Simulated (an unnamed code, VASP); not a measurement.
Si3S in VASP and in the unnamed code

```
CELL_PARAMETERS angstrom
0.00000 3.10677 3.10677
3.10677 0.00000 3.10677
3.10677 3.10677 0.00000
ATOMIC_POSITIONS crystal
Si 0.50000 0.50000 0.50000
Si 0.25000 0.25000 0.25000
Si 0.75000 0.75000 0.75000
S 0.00000 0.00000 0.00000
```

Alike in both runs: functional r2SCAN; k mesh 12 × 12 × 12; occupations gaussian, width 0.1 eV; no spin polarisation.

The unnamed code relaxed the structure, and its values are those at the end. VASP's run is a single point on that final structure, the one shown.

```csv
,VASP,unnamed code
version,VASP 6.6.1,unnamed code
potentials or method,"VASP PAW PBE potentials, release 64 (Si, S)","scalar-relativistic, plane waves, PAW"
plane-wave cutoff (eV),520,500
valence electrons in the cell,18,18
```

|  | VASP | unnamed code | unnamed code less VASP |
| --- | --- | --- | --- |
| gap on the k mesh at the Fermi level (eV) | none | none | - |
| pressure (GPa) | 0.0 | 0.0 | +0.02 |

A gap of «none» marks a metal or a gap that the smearing closes.

Caveats: the PAW data sets were made with another functional, which shifts forces and pressure a little (VASP).
